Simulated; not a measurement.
Level of theory: DFT PBE, scalar-relativistic, plane waves, PAW. All cells share a 420 eV cutoff and Γ-centred k meshes spaced at most about 0.3 Å⁻¹ (2π included). No spin polarisation in the final relaxations.

All energies are static (0 K, no zero-point motion).

Compare these two cells of CaS, each relaxed at this level.

A. Space group P-6m2 (No. 187), hexagonal, a = 3.912 Å, c = 3.582 Å. Ca has 6 S at 2.88 Å; S has 6 Ca at 2.88 Å.

B. Space group I-4m2 (No. 119), tetragonal, a = 4.983 Å, c = 4.469 Å. Ca has 4 S at 2.73 Å; S is surrounded by 4 Ca at 2.73 Å.

Question: Which is lower in energy, and by how much?

Answer: A is lower, by 60 meV/atom. A has the tungsten carbide type, space group P-6m2 (No. 187), 23.7 Å³/atom and a gap of 2.56 eV on its mesh; B has space group I-4m2 (No. 119), 27.7 Å³/atom and a gap of 3.05 eV. Counting S atoms around Ca (those within 1.25 times the shortest such distance or 1.15 times the sum of covalent radii), A has Ca 6 and B has Ca 4. The denser one is the lower, and pressure would at first widen the difference. Both come from invented guesses. The part of the Crystallography Open Database at hand lists CaS in space group No. 225, which no cell shown has.

Kohn–Sham gaps at this level usually fall short of measured ones. With atoms moved at random, P-6m2 came back. Other cells relaxed within their symmetry can be saddle points.

Timing: of two of the runs behind this (PBE cell relaxation; inputs of 2 atoms), the shorter took 5.7 s of wall time and the longer 22 s, on one thread of Intel Xeon Platinum 8488C (Sapphire Rapids). Launch command: `dft run input.yaml --threads 1 --pin off --max-ram 2560MiB --backend cpu --events-out ev --progress --plain --runs-dir out`. The hosts were shared, and the program was a development build.
